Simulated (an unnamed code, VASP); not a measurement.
## InP in VASP and in the unnamed code

```
In P
1.0
     4.15000    0.00000    0.00000
    -2.07500    3.59401    0.00000
     0.00000    0.00000    6.80000
In P
2 2
Direct
  0.33333 0.66667 0.00000
  0.66667 0.33333 0.50000
  0.33333 0.66667 0.37700
  0.66667 0.33333 0.87700
```

The cell was built by a generator and needn't be a form met in nature.

Alike in both runs: task relaxation of cell and atoms; functional PBEsol; k mesh 9 × 9 × 4; occupations gaussian, width 0.02 eV; no spin polarisation.

|  | VASP | unnamed code |
| --- | --- | --- |
| version | VASP 6.6.1 | unnamed code |
| potentials or method | VASP PAW PBE potentials, release 64 (In_d, P) | scalar-relativistic, plane waves, PAW |
| plane-wave cutoff (eV) | 600 | 420 |
| valence electrons in the cell | 36 | 36 |

|  | VASP | unnamed code | unnamed code less VASP |
| --- | --- | --- | --- |
| gap on the k mesh at the Fermi level, each at its own relaxed structure (eV) | 0.63 | 0.63 | -0.002 |
| relaxed volume (Å³/atom) | 25.38 | 25.38 | 0.000 |
| relaxed cell length with the largest relative difference (Å) | 6.809 | 6.809 | -0.0004 |

The unnamed code warned: «pseudo_functional_mismatch».

Caveats: the PAW data sets were made with another functional, which shifts forces and pressure a little (VASP); spin-orbit coupling is left out, which moves the levels of the heavy elements. As with any semilocal functional, this PBEsol gap is likely too small.

Time and hardware:

|  | VASP | unnamed code |
| --- | --- | --- |
| wall time | not given | 8.9 s |
| run on | 1 core | 4 threads |
| processor | Intel Xeon Platinum 8488C (Sapphire Rapids) | Arm Neoverse V2 |
| launch command | `mpirun -np 1 vasp_std > vasp.out` | `dft run input.yaml --threads 4 --pin off --max-ram 12288MiB --backend cpu --events-out ev --progress --plain --runs-dir out` |

Each run was timed once on a shared host, so it is rough. The unnamed code's time covers its whole relaxation, of 4 steps. The unnamed code was a development build. These times show the scale of the cost.
